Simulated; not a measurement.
Theory: DFT PBE, scalar-relativistic, plane waves, PAW. All cells share a 420 eV cutoff and Γ-centred k meshes spaced at most about 0.3 Å⁻¹ (about 0.25 or finer for metals, 2π included). No spin polarisation.

These are static total energies at zero pressure.

Two forms of Cd3HgO4 were relaxed alike.

A.

```cif
data_structure
_symmetry_space_group_name_H-M 'Cmmm'
_symmetry_Int_Tables_number 65
_cell_length_a 7.1311
_cell_length_b 9.1584
_cell_length_c 3.4686
_cell_angle_alpha 90.000
_cell_angle_beta 90.000
_cell_angle_gamma 90.000
_cell_volume 226.53
loop_
_atom_site_label
_atom_site_type_symbol
_atom_site_symmetry_multiplicity
_atom_site_Wyckoff_symbol
_atom_site_fract_x
_atom_site_fract_y
_atom_site_fract_z
_atom_site_occupancy
Cd1 Cd 4 e 0.25000 0.25000 0.00000 1
Cd2 Cd 2 d 0.00000 0.00000 0.50000 1
Hg1 Hg 2 c 0.50000 0.00000 0.50000 1
O1 O 4 g 0.78488 0.00000 0.00000 1
O2 O 4 j 0.50000 0.76488 0.50000 1
```

B.

```cif
data_structure
_symmetry_space_group_name_H-M 'Pm-3m'
_symmetry_Int_Tables_number 221
_cell_length_a 4.8090
_cell_length_b 4.8090
_cell_length_c 4.8090
_cell_angle_alpha 90.000
_cell_angle_beta 90.000
_cell_angle_gamma 90.000
_cell_volume 111.21
loop_
_atom_site_label
_atom_site_type_symbol
_atom_site_symmetry_multiplicity
_atom_site_Wyckoff_symbol
_atom_site_fract_x
_atom_site_fract_y
_atom_site_fract_z
_atom_site_occupancy
Cd1 Cd 3 c 0.50000 0.00000 0.50000 1
Hg1 Hg 1 a 0.00000 0.00000 0.00000 1
O1 O 3 d 0.00000 0.50000 0.00000 1
O2 O 1 b 0.50000 0.50000 0.50000 1
```

Problem. Which is lower in energy, and by how much?

Solution. They are level within the accuracy (4 meV/atom apart, with A the lower in these runs). A has Cd and Hg ordered on rock salt sites, space group Cmmm (No. 65), 14.2 Å³/atom and no gap on its mesh; B has Cd and Hg ordered on rock salt sites, space group Pm-3m (No. 221), 13.9 Å³/atom and no gap. Counting O atoms around Cd and Hg (those within 1.25 times the shortest such distance or 1.15 times the sum of covalent radii, 1.27 where that leaves under three; a plus sign parts nearer from farther groups; the shortest distance is added where it exceeds 1.18 times the sum of covalent radii), A has Cd 6, Hg 2+4 and B has Cd 6, Hg 6 from 2.4 Å. In A, Cd on a site of symmetry 2/m is surrounded by 2 O at 2.30 Å and 4 O at 2.49 Å; around Hg lie 2 O at 2.15 Å and 4 O at 2.67 Å; around O on a site of symmetry 2mm lie 4 Cd at 2.30–2.32 Å and 2 Hg at 2.67 Å; 2 more sites not described. In B, around Cd lie 6 O at 2.40 Å; Hg is surrounded by 6 O at 2.40 Å; O on a site of symmetry 4/mmm has 2 Hg at 2.40 Å and 4 Cd at 2.40 Å; 1 more site not described. Both come from invented guesses.

For metals, differences of a few meV/atom aren't resolved. Spin–orbit coupling, which can matter for Hg, is left out. Cells relaxed within their symmetry can be saddle points.
